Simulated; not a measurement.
Structure: Cu2CdGeSe4 in the stannite structure, at its r2SCAN minimum. It is tetragonal, I-42m (No. 121); a = 5.772 Å, c = 11.092 Å in the conventional setting, 23.10 Å³ an atom. Around Cu lie 4 Se at 2.41 Å; around Cd lie 4 Se at 2.66 Å; around Ge lie 4 Se at 2.41 Å; around Se lie 1 Ge at 2.41 Å and 2 Cu at 2.41 Å and 1 Cd at 2.66 Å.

```
CELL_PARAMETERS angstrom
-2.88594 2.88594 5.54603
2.88594 -2.88594 5.54603
2.88594 2.88594 -5.54603
ATOMIC_POSITIONS crystal
Cu 0.75000 0.25000 0.50000
Cu 0.25000 0.75000 0.50000
Cd 0.00000 0.00000 0.00000
Ge 0.50000 0.50000 0.00000
Se 0.86588 0.86588 0.46127
Se 0.13412 0.59539 0.00000
Se 0.59539 0.13412 0.00000
Se 0.40461 0.40461 0.53873
```

3 runs of the program on this cell differ in the functional (and in the settings that go with it). Levels are in eV from each run's valence top; v1 is the last filled band, c1 the first empty one.

Run A, mean stress +0.3 GPa (compression positive):
```tsv
point	v5	v3	v1	c1	c2	c3
Γ	-2.24	-0.04	0.00	1.45	3.39	4.67
X	-1.68	-0.77	-0.42	1.96	3.73	4.16
P	-1.92	-1.02	-0.56	2.41	3.30	5.06
N	-1.79	-1.36	-0.92	3.12	4.59	4.81
```

Run B, mean stress 0.0 GPa (compression positive):
```tsv
point	v5	v3	v1	c1	c2	c3
Γ	-1.64	0.00	0.00	0.16	2.05	3.09
X	-1.43	-0.56	-0.32	0.62	2.27	2.65
P	-1.58	-0.82	-0.39	1.01	1.91	3.52
N	-1.35	-1.02	-0.74	1.64	3.12	3.32
```

Run C, mean stress -3.4 GPa (compression positive):
```tsv
point	v5	v3	v1	c1	c2	c3
Γ	-1.75	-0.30	0.00	0.00	1.74	2.74
X	-1.44	-0.58	-0.32	0.30	1.89	2.18
P	-1.65	-0.86	-0.41	0.78	1.47	3.10
N	-1.43	-1.10	-0.76	1.41	2.76	2.96
```

Q: Match the runs to LDA, r2SCAN, PBE0.

A: A is PBE0, B is r2SCAN, C is LDA. In order of the gap: LDA 0, r2SCAN 0.16, PBE0 1.45 eV. The stress vanishes for r2SCAN, which relaxed the cell.

Note: simulated data, non-magnetic, for a generated structure that need not be the stable one.

The runs are scalar-relativistic, without spin-orbit coupling.

The program warns that its thresholds are loose for a hybrid's stress.

Wall times with 8 atoms in the input: LDA single point, 17 s; PBE band structure, 32 s; r2SCAN single point, 35 s; PBE relaxation, 88 s; r2SCAN relaxation, 2 min; PBE0 single point, 5.8 min. They ran on 4 threads of Arm Neoverse V1. Launch command: `dft run input.yaml --threads 4 --pin off --max-ram 7372MiB --backend cpu --events-out ev --progress --plain --runs-dir out`. This isn't a like-for-like benchmark. The hosts were shared, so the times are rough. The program was a development build.
